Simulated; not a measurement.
**Ge12Se12 slab: levels of theory**

The task, for Ge12Se12 slab: compare levels of theory; the runs are relaxing the atoms and single point.

Method: DFT PBE+D3(BJ), scalar-relativistic, plane waves, PAW, and further levels as typed in the inputs.

1 further run of the same task is left out (it didn't finish).

**1. The starting structure**

It takes space group P2_1/m (No. 11, monoclinic). Conventional cell: a = 4.380 Å, b = 3.830 Å, c = 45.759 Å, α = 90.00°, β = 90.00°, γ = 90.00°. Ge (site symmetry m) has 3 Se at 2.54 to 2.59 Å as nearest neighbours. Se (site symmetry m) has 3 Ge at 2.54 to 2.59 Å as nearest neighbours. Only part of the 12 independent sites is listed.

As a file:

```cif
data_structure
_symmetry_space_group_name_H-M 'P 1'
_symmetry_Int_Tables_number 1
_cell_length_a 3.8300
_cell_length_b 4.3800
_cell_length_c 45.7588
_cell_angle_alpha 90.000
_cell_angle_beta 90.000
_cell_angle_gamma 90.000
_cell_volume 767.62
loop_
_atom_site_label
_atom_site_type_symbol
_atom_site_fract_x
_atom_site_fract_y
_atom_site_fract_z
_atom_site_occupancy
Ge1 Ge 0.75000 0.89400 0.17483 1
Se1 Se 0.25000 0.50300 0.18120 1
Se2 Se 0.75000 0.00300 0.22930 1
Ge2 Ge 0.25000 0.39400 0.23567 1
Ge3 Ge 0.75000 0.60600 0.29273 1
Se3 Se 0.25000 0.99700 0.29910 1
Se4 Se 0.75000 0.49700 0.34720 1
Ge4 Ge 0.25000 0.10600 0.35357 1
Ge5 Ge 0.75000 0.89400 0.41063 1
Se5 Se 0.25000 0.50300 0.41700 1
Se6 Se 0.75000 0.00300 0.46510 1
Ge6 Ge 0.25000 0.39400 0.47147 1
Ge7 Ge 0.75000 0.60600 0.52853 1
Se7 Se 0.25000 0.99700 0.53490 1
Se8 Se 0.75000 0.49700 0.58300 1
Ge8 Ge 0.25000 0.10600 0.58937 1
Ge9 Ge 0.75000 0.89400 0.64643 1
Se9 Se 0.25000 0.50300 0.65280 1
Se10 Se 0.75000 0.00300 0.70090 1
Ge10 Ge 0.25000 0.39400 0.70727 1
Ge11 Ge 0.75000 0.60600 0.76433 1
Se11 Se 0.25000 0.99700 0.77070 1
Se12 Se 0.75000 0.49700 0.81880 1
Ge12 Ge 0.25000 0.10600 0.82517 1
```

**2. Relaxing the atoms: Ge12Se12 slab, no spin**

input.yaml reads:

```yaml
crystal:
  lattice:
    - [3.83, 0.0, 0.0]
    - [0.0, 4.38, 0.0]
    - [0.0, 0.0, 45.75882]
  atoms:
    - { symbol: Ge, position: [0.75, 0.894, 0.1748296831] }
    - { symbol: Se, position: [0.25, 0.503, 0.1811963246] }
    - { symbol: Se, position: [0.75, 0.003, 0.2292998377] }
    - { symbol: Ge, position: [0.25, 0.394, 0.2356664792] }
    - { symbol: Ge, position: [0.75, 0.606, 0.2927304507] }
    - { symbol: Se, position: [0.25, 0.997, 0.2990970921] }
    - { symbol: Se, position: [0.75, 0.497, 0.3472006053] }
    - { symbol: Ge, position: [0.25, 0.106, 0.3535672467] }
    - { symbol: Ge, position: [0.75, 0.894, 0.4106312182] }
    - { symbol: Se, position: [0.25, 0.503, 0.4169978596] }
    - { symbol: Se, position: [0.75, 0.003, 0.4651013728] }
    - { symbol: Ge, position: [0.25, 0.394, 0.4714680143] }
    - { symbol: Ge, position: [0.75, 0.606, 0.5285319857] }
    - { symbol: Se, position: [0.25, 0.997, 0.5348986272] }
    - { symbol: Se, position: [0.75, 0.497, 0.5830021404] }
    - { symbol: Ge, position: [0.25, 0.106, 0.5893687818] }
    - { symbol: Ge, position: [0.75, 0.894, 0.6464327533] }
    - { symbol: Se, position: [0.25, 0.503, 0.6527993947] }
    - { symbol: Se, position: [0.75, 0.003, 0.7009029079] }
    - { symbol: Ge, position: [0.25, 0.394, 0.7072695493] }
    - { symbol: Ge, position: [0.75, 0.606, 0.7643335208] }
    - { symbol: Se, position: [0.25, 0.997, 0.7707001623] }
    - { symbol: Se, position: [0.75, 0.497, 0.8188036754] }
    - { symbol: Ge, position: [0.25, 0.106, 0.8251703169] }
scf:
  occupations: { method: gaussian, width: 0.02 }
output:
  forces: true
  stress: false
  write_density: true
  write_potential: true
  elf: true
  volumetric_format: npy
kpoints:
  mp_grid: { grid: [8, 8, 1] }
hamiltonian:
  xc: pbe
  dispersion: d3bj
relax:
  f_tol: 0.01
  max_steps: 120
```

The run is started by

```sh
dft run input.yaml --threads 4 --pin off --max-ram 11264MiB --backend cpu --events-out ev --progress --plain --runs-dir out
```

The log of the run:

```text
Warning: RAYON_NUM_THREADS=4 ignored (pool sized by the plan → 4); use --threads N
Engine: dft, aarch64-unknown-linux-gnu
Pseudopotentials: kind: paw
Pseudopotential: Ge, paw, valence charge 14, recommended cutoff 420 eV (normal), Ge.paw
Pseudopotential: Se, paw, valence charge 16, recommended cutoff 420 eV (normal), Se.paw
Functional definition: PBE
  parameter kappa = 0.804
  parameter beta = 0.06672455060314922
  exchange = pbe_x(kappa = kappa, mu = beta*pi^2/3)
  correlation = pbe_c(beta = beta)
Crystal: 24 atoms, lattice volume = 767.623 Å³
Basis set: ecut = 420 eV, 15031 PW (Γ), exchange–correlation on 54×60×640 points (8 copies of the dense FFT grid, shifted against one another)
Bands: 216, of which v1, the nominal top of the filled ones, is band 180 counted from 1 (179 counted from 0)
Symmetry: 4 space group operations
Space group: P21/m (ITA 11), of the structure as read, at distance tolerance 9.2e-5 Å
k-points: 25 of 64
Non-local potential: Ge, projectors of the file, l = 0: 2, l = 1: 2, l = 2: 3, l = 3: 1
Non-local potential: Se, projectors of the file, l = 0: 2, l = 1: 2, l = 2: 3, l = 3: 1
PAW form: soft (Blöchl's): semilocal exchange-correlation on the pseudo side does not see the compensation charge
PAW one-centre angular grid: Ge, 590 points (default); XC on 64 Gauss nodes
PAW one-centre angular grid: Se, 590 points (default); XC on 64 Gauss nodes
Initial density: superposition of atomic densities (neutral atoms: chi_scale 0, normalization atom), corrected by the library's trained network
Initial wavefunctions: pseudopotential atomic-orbital guess
Functional: x = pbe(κ = 0.804, μ = 0.2195149727645171), c = pbe(β = 0.06672455060314922)
SCF iter   1: F=—  HF=-117181.862208 eV  |F-HF|=—  |Δ(HF+E_count)|=         —  Δρ=1.36e-3  dr2=9.19e-2  ethr=1.77e-3  ⟨swp⟩=6.0  Hψ=19240  notcnv=0  defer=39
preconditioner: auto → Resta (q_TF=auto, 2.405 Å⁻¹)  ε∞=3.5  [insulator: Δε(μ)=0.781 eV  Ē_g=9.245 eV  σ=0.020 eV  W_gap=1.00  n_scr=202 (ndim 8)  ℏωp=14.7 eV  f_vac=0.289  D(μ)=0.00/eV (n_scr^D=0)  ε∞_Penn≈3.5  vacuum switching on, ρ_ref=6.2e-3 e/Å³]
SCF iter   2: F=—  HF=-117181.853378 eV  |F-HF|=—  |Δ(HF+E_count)|=   8.83e-3  Δρ=8.99e-4  dr2=7.10e-2  ethr=2.55e-5  ⟨swp⟩=2.0  Hψ=7582  notcnv=0  defer=739
SCF iter   3: F=—  HF=-117181.848965 eV  |F-HF|=—  |Δ(HF+E_count)|=   4.41e-3  Δρ=5.53e-4  dr2=5.23e-3  ethr=1.97e-5  ⟨swp⟩=2.6  Hψ=5480  notcnv=0  defer=739
SCF iter   4: F=—  HF=-117181.849746 eV  |F-HF|=—  |Δ(HF+E_count)|=   7.81e-4  Δρ=2.40e-4  dr2=2.33e-3  ethr=1.45e-6  ⟨swp⟩=2.0  Hψ=6115  notcnv=0  defer=735
SCF iter   5: F=—  HF=-117181.849464 eV  |F-HF|=—  |Δ(HF+E_count)|=   2.82e-4  Δρ=1.02e-4  dr2=1.04e-4  ethr=6.47e-7  ⟨swp⟩=1.9  Hψ=5689  notcnv=0  defer=735
SCF iter   6: F=—  HF=-117181.849509 eV  |F-HF|=—  |Δ(HF+E_count)|=   4.44e-5  Δρ=3.47e-5  dr2=2.64e-5  ethr=2.89e-8  ⟨swp⟩=2.0  Hψ=8715  notcnv=0  defer=735
SCF iter   7: F=—  HF=-117181.849507 eV  |F-HF|=—  |Δ(HF+E_count)|=   1.61e-6  Δρ=1.60e-5  dr2=3.59e-6  ethr=7.34e-9  ⟨swp⟩=2.0  Hψ=9110  notcnv=0  defer=735
SCF iter   8: F=-117181.849508 eV  HF=-117181.849508 eV  |F-HF|=5.16e-7  |Δ(HF+E_count)|=   1.03e-6  Δρ=7.48e-6  dr2=1.11e-6  ethr=6.94e-10  ⟨swp⟩=9.2  Hψ=44745  notcnv=0
WARN: dispersion: an atom stands within reach of a switch of its C6 between two reference coordination numbers of its element: through that C6 alone, e_disp changes by 0.025 eV or more while the distances to its neighbours run over a stretch of 0.05 Å that contains this geometry (sites counted from 0 in the run's list of atoms or, in a supercell that it derives, in that cell's: here a list of 24) — site 3 (Ge): coordination number 3.413 (about 3.19 to 3.64 with every neighbour 0.05 Å farther or nearer), switch near 3.408 between the references 3.897 (weight 0.51) and 2.919 (weight 0.49), e_disp changing by some 0.03 eV; site 4 (Ge): coordination number 3.416 (about 3.19 to 3.64 with every neighbour 0.05 Å farther or nearer), switch near 3.408 between the references 3.897 (weight 0.51) and 2.919 (weight 0.48), e_disp changing by some 0.03 eV; site 7 (Ge): coordination number 3.416 (about 3.19 to 3.64 with every neighbour 0.05 Å farther or nearer), switch near 3.408 between the references 3.897 (weight 0.52) and 2.919 (weight 0.48), e_disp changing by some 0.03 eV; site 8 (Ge): coordination number 3.417 (about 3.19 to 3.64 with every neighbour 0.05 Å farther or nearer), switch near 3.408 between the references 3.897 (weight 0.52) and 2.919 (weight 0.48), e_disp changing by some 0.03 eV; and 6 more; some 0.34 eV in sum. This is how the published method behaves, and the energy and the forces stay consistent. Where you compare this geometry's total energy with another's, compare their components.e_disp too, and, where the geometries are yours to choose, keep both on one side of the switch, which a site's coordination number tells: a relaxation that ends in reach of it can search the other side under relax.adjacent_minimum: search, except where no move that the cell, the constraints and the symmetry allow carries the atom there
SCF 1 converged in 8 iterations: F = -117181.849508 eV  dr2 = 1.11e-6
relax step   1: F+E_penalty+E_count = -117181.84950751 eV  Δ(F+E_penalty+E_count) = +0.000e0 eV  max|allowed force component| = 3.595e-1 eV/Å  Δτ_max = 0.0000 Å  (8 SCF iters, dr2 threshold 2.50e-6 eV, accepted)
[... 14 lines left out ...]
relax step   2: F+E_penalty+E_count = -117181.96018197 eV  Δ(F+E_penalty+E_count) = -1.107e-1 eV  max|allowed force component| = 9.204e-2 eV/Å  Δτ_max = 0.1926 Å  (8 SCF iters, dr2 threshold 8.08e-6 eV, accepted)
[... 13 lines left out ...]
relax step   3: F+E_penalty+E_count = -117181.96747923 eV  Δ(F+E_penalty+E_count) = -7.297e-3 eV  max|allowed force component| = 1.977e-1 eV/Å  Δτ_max = 0.1961 Å  (9 SCF iters, dr2 threshold 5.29e-7 eV, accepted)
[... 10 lines left out ...]
relax step   4: F+E_penalty+E_count = -117182.01836219 eV  Δ(F+E_penalty+E_count) = -5.088e-2 eV  max|allowed force component| = 2.795e-2 eV/Å  Δτ_max = 0.1197 Å  (7 SCF iters, dr2 threshold 2.56e-6 eV, accepted)
[... 12 lines left out ...]
relax step   5: F+E_penalty+E_count = -117182.01950121 eV  Δ(F+E_penalty+E_count) = -1.139e-3 eV  max|allowed force component| = 3.350e-2 eV/Å  Δτ_max = 0.0448 Å  (9 SCF iters, accepted)
[... 10 lines left out ...]
relax step   6: F+E_penalty+E_count = -117182.02132322 eV  Δ(F+E_penalty+E_count) = -1.822e-3 eV  max|allowed force component| = 3.440e-3 eV/Å  Δτ_max = 0.0155 Å  (7 SCF iters, accepted)
NSCF: frozen V_eff on 25 k-points
the band table was solved once a step of the walk had ended and its energy, with any forces and stress, was formed, with the checks that follow a solve (21668 applications of the Hamiltonian). They found nothing against the state; the energy, forces and stress were not computed again (output.eigenvalues in the input reference)
SCF converged after 7 iterations
Free energy (F): -117182.021323 eV
Harris-Foulkes:  -117182.021323 eV  (|F-HF|=2.61e-8)
Internal energy: -117182.021323 eV  (E = F + TS)
E sigma→0 (E₀):  -117182.021323 eV
Fermi energy:    5.303619 eV
--- Per-component energies (eV) ---
  E_band       = -7566.855108
  E_kinetic    = 2733.127318
  E_local      = -469033.404549  (includes V_loc(G=0)·N_el)
  E_nonlocal   = -2177.401377
  E_hartree    = 231938.099814
  E_xc         = -2153.479480
  E_vxc        = -1945.367639  (∫ρ·V_xc dr)
  E_paw        = -47115.524311  (= ΣΔE_a)
  E_vpaw       = -1020.049347  (= ΣTr[D̂ρ^β])
  E_aug_tail   = -0.003707  (compensation charges beyond the density's cutoff)
  E_ewald      = 168634.671077
  E_disp       = -8.106110  (pairwise vdW)
  E_smearing   = -0.000000  (= −TS)
  E_closure    = 0.000000  (closes the sum)
  Σ components = -117182.021323   (vs F -117182.021323, Δ=0.00e0)
--- Forces (eV/Å), atoms counted from 1 ---
  atom   1  Ge     0.00000000     0.00081968     0.00047191
  atom   2  Se     0.00000000     0.00061494    -0.00051766
  atom   3  Se     0.00000000     0.00067571    -0.00161155
  atom   4  Ge     0.00000000    -0.00268826    -0.00344034
  atom   5  Ge     0.00000000     0.00024571     0.00111581
  atom   6  Se     0.00000000     0.00089734     0.00007609
  atom   7  Se     0.00000000    -0.00142803    -0.00096118
  atom   8  Ge     0.00000000    -0.00009654    -0.00177404
  atom   9  Ge     0.00000000    -0.00113758     0.00000725
  atom  10  Se     0.00000000     0.00049030    -0.00003182
  atom  11  Se     0.00000000    -0.00048469    -0.00046967
  atom  12  Ge     0.00000000    -0.00057977    -0.00038268
  atom  13  Ge     0.00000000     0.00057977     0.00038268
  atom  14  Se     0.00000000     0.00048469     0.00046967
  atom  15  Se     0.00000000    -0.00049030     0.00003182
  atom  16  Ge     0.00000000     0.00113758    -0.00000725
  atom  17  Ge     0.00000000     0.00009654     0.00177404
  atom  18  Se     0.00000000     0.00142803     0.00096118
  atom  19  Se     0.00000000    -0.00089734    -0.00007609
  atom  20  Ge     0.00000000    -0.00024571    -0.00111581
  atom  21  Ge     0.00000000     0.00268826     0.00344034
  atom  22  Se     0.00000000    -0.00067571     0.00161155
  atom  23  Se     0.00000000    -0.00061494     0.00051766
  atom  24  Ge     0.00000000    -0.00081968    -0.00047191
  max |Σ_I F_I| component: 2.17e-19 eV/Å
--- Band table (eV; the first three rows and the last of 25) ---
  k-point 0: bands = ["-42.7171", "-42.7171", "-42.7157", "-42.7157", "-42.6903", "-42.6903", "-42.6855", "-42.6855", "-42.6777", "-42.6777", "-42.6774", "-42.6773", "-42.6764", "-42.6764", "-42.6758", "-42.6758", "-42.6752", "-42.6752", "-42.6748", "-42.6748", "-42.6736", "-42.6736", "-42.6642", "-42.6642", "-42.6626", "-42.6626", "-42.6441", "-42.6438", "-42.6430", "-42.6430", "-42.6421", "-42.6421", "-42.6410", "-42.6408", "-42.6399", "-42.6399", "-42.6385", "-42.6385", "-42.6307", "-42.6307", "-42.6296", "-42.6296", "-42.6295", "-42.6295", "-42.6285", "-42.6285", "-42.6263", "-42.6263", "-42.6157", "-42.6157", "-42.5907", "-42.5907", "-42.5893", "-42.5893", "-42.5564", "-42.5564", "-42.5503", "-42.5503", "-42.5405", "-42.5405", "-19.6793", "-19.6793", "-19.6777", "-19.6777", "-19.6646", "-19.6632", "-19.6597", "-19.6596", "-19.6591", "-19.6590", "-19.6579", "-19.6579", "-19.6577", "-19.6576", "-19.6537", "-19.6537", "-19.6535", "-19.6535", "-19.6520", "-19.6520", "-19.6484", "-19.6484", "-19.6391", "-19.6391", "-19.6349", "-19.6342", "-19.6298", "-19.6297", "-19.6292", "-19.6289", "-19.6275", "-19.6268", "-19.6268", "-19.6239", "-19.6235", "-19.6226", "-19.6226", "-19.6163", "-19.6148", "-19.6148", "-19.6124", "-19.6119", "-19.6108", "-19.6107", "-19.6090", "-19.6088", "-19.6060", "-19.6060", "-19.6026", "-19.6026", "-19.5807", "-19.5807", "-19.5782", "-19.5782", "-19.5527", "-19.5527", "-19.5415", "-19.5415", "-19.5315", "-19.5315", "-9.5258", "-9.4829", "-9.4157", "-9.3305", "-9.2470", "-9.1929", "-8.1821", "-8.0809", "-7.9642", "-7.8446", "-7.7396", "-7.6747", "-2.9928", "-2.9196", "-2.8062", "-2.6711", "-2.5450", "-2.4643", "-0.8520", "-0.7605", "-0.7405", "-0.7188", "-0.6544", "-0.6072", "-0.3684", "-0.1510", "0.1724", "0.5223", "0.8407", "1.1149", "1.2098", "1.3800", "1.5004", "1.5268", "1.6454", "1.6547", "1.6571", "1.7097", "1.7885", "1.8878", "1.9864", "2.0490", "2.7999", "2.8311", "2.8896", "2.9215", "2.9319", "3.0450", "3.1035", "3.1830", "3.3160", "3.4267", "3.4534", "3.4905", "4.1250", "4.2423", "4.3906", "4.5525", "4.6788", "4.7417", "5.6254", "6.0507", "6.6363", "7.2190", "7.4325", "7.4566", "7.5573", "7.5643", "7.6719", "7.6832", "7.6946", "7.9744", "7.9930", "8.1307", "8.2803", "8.3297", "8.4089", "8.4388", "8.6434", "8.7189", "8.8299", "8.9634", "9.1019", "9.1962", "9.2084", "9.3662", "10.0300", "10.0599", "10.0758", "10.1263", "10.2149", "10.2484", "10.3370", "10.3851", "10.4315", "10.5309"]
[... 3 lines left out ...]
--- Relaxed structure (6 steps of the walk, 6 accepted, 0 SCFs on fresh bases) ---
  F+E_penalty+E_count = -117182.02132322 eV   max|allowed force component| = 3.440e-3 eV/Å
  atoms:
    - { symbol: Ge, position: [0.7500000000000001, 0.9008114675907816, 0.1691516598033175] }
    - { symbol: Se, position: [0.25000000000000006, 0.49999566508556015, 0.171409709278105] }
    - { symbol: Se, position: [0.7500000000000001, -0.0022122506235866105, 0.22396447573787598] }
    - { symbol: Ge, position: [0.25000000000000006, 0.39661669844091807, 0.22706071832511354] }
    - { symbol: Ge, position: [0.7500000000000001, 0.6142770737997729, 0.2882475823727587] }
    - { symbol: Se, position: [0.25000000000000006, 1.007660473976739, 0.2935149125360719] }
    - { symbol: Se, position: [0.7500000000000001, 0.5074770832359545, 0.3439081682002192] }
    - { symbol: Ge, position: [0.25000000000000006, 0.11392662015186764, 0.34922154720030407] }
    - { symbol: Ge, position: [0.7500000000000001, 0.8871361683226349, 0.4090559243291527] }
    - { symbol: Se, position: [0.25000000000000006, 0.4939547382544117, 0.4143358890500851] }
    - { symbol: Se, position: [0.7500000000000001, -0.006232533794382412, 0.4648078851396529] }
    - { symbol: Ge, position: [0.25000000000000006, 0.3869004799228509, 0.4700879715100216] }
    - { symbol: Ge, position: [0.7500000000000001, 0.6130995200771491, 0.5299120284899786] }
    - { symbol: Se, position: [0.25000000000000006, 1.0062325337943825, 0.5351921148603473] }
    - { symbol: Se, position: [0.7500000000000001, 0.5060452617455883, 0.585664110949915] }
    - { symbol: Ge, position: [0.25000000000000006, 0.11286383167736512, 0.5909440756708474] }
    - { symbol: Ge, position: [0.7500000000000001, 0.8860733798481323, 0.6507784527996961] }
    - { symbol: Se, position: [0.25000000000000006, 0.49252291676404547, 0.656091831799781] }
    - { symbol: Se, position: [0.7500000000000001, -0.00766047397673924, 0.706485087463928] }
    - { symbol: Ge, position: [0.25000000000000006, 0.3857229262002271, 0.7117524176272414] }
    - { symbol: Ge, position: [0.7500000000000001, 0.603383301559082, 0.7729392816748868] }
    - { symbol: Se, position: [0.25000000000000006, 1.0022122506235867, 0.7760355242621243] }
    - { symbol: Se, position: [0.7500000000000001, 0.50000433491444, 0.8285902907218952] }
    - { symbol: Ge, position: [0.25000000000000006, 0.09918853240921854, 0.8308483401966825] }
```

Run time: 11 min. Hardware: 4 threads of Arm Neoverse V1, shared host; peak memory 5.3 GiB.

The steps of the relaxation:

| step | energy from step 1 (eV/cell) | largest force component (eV/Å) |
| --- | --- | --- |
| 1 | 0.0000 | 0.3595 |
| 2 | -0.1107 | 0.0920 |
| 3 | -0.1180 | 0.1977 |
| 4 | -0.1689 | 0.0280 |
| 5 | -0.1700 | 0.0335 |
| 6 | -0.1718 | 0.0034 |

Step 1 is the start.

Density in a lattice plane of the grid's cell (edges 4.38 and 45.76 Å, at 0.250 of the third edge), which holds Se and Ge.

Values in e/Å³, 12 rows by 6 columns:
```
 0.00  0.00  0.00  0.00  0.00  0.00
 6.44 18.54  0.33  0.09  0.06  0.23
 0.29  0.18  0.08  0.05  0.05  0.14
 0.04  0.12  0.93  7.88  0.73  0.11
 2.23  9.79  0.31  0.08  0.05  0.17
 0.08  0.09  0.13  0.12  0.05  0.05
 0.05  0.15  1.84 38.01  1.36  0.15
 0.59  0.95  0.18  0.07  0.04  0.12
 0.05  0.10  0.29  0.27  0.08  0.03
 0.05  0.13  1.42 28.68  1.37  0.15
 0.00  0.00  0.00  0.00  0.00  0.00
 0.00  0.00  0.00  0.00  0.00  0.00
```
Columns run along the first of these edges and rows up along the second, over one cell in 6 and 12 even steps from the bottom left corner. Atoms in the plane (fractional): Se at (0.50, 0.17), Ge at (0.40, 0.23), Se at (0.01, 0.29), Ge at (0.11, 0.35), Se at (0.49, 0.41), Ge at (0.39, 0.47), Se at (0.01, 0.54), Ge at (0.11, 0.59), Se at (0.49, 0.66), Ge at (0.39, 0.71), Se at (0.00, 0.78), Ge at (0.10, 0.83).

ELF in the same plane.

Ten even steps from '0' (0.00) to '9' (0.84):
```
000000
000000
763008
871016
861105
132430
059383
413007
893028
214511
023520
039882
203106
395048
016840
015740
029971
000000
000000
000000
```
Columns run along the first of these edges and rows up along the second, over one cell in 6 and 20 even steps from the bottom left corner. Atoms in the plane (fractional): Se at (0.50, 0.17), Ge at (0.40, 0.23), Se at (0.01, 0.29), Ge at (0.11, 0.35), Se at (0.49, 0.41), Ge at (0.39, 0.47), Se at (0.01, 0.54), Ge at (0.11, 0.59), Se at (0.49, 0.66), Ge at (0.39, 0.71), Se at (0.00, 0.78), Ge at (0.10, 0.83).

Both are smooth fields of the valence electrons: close to the nuclei they are not physical.

Outside the cores ELF peaks at 0.88 beside Ge, off the lines to its neighbours, 1.4 Å from Ge; 0.86 beside Se, off the lines to its neighbours, 0.9 Å from Se; 0.81 in the shell around Se, 0.9 Å from Se.

(Part 1 of 2 ends here.)
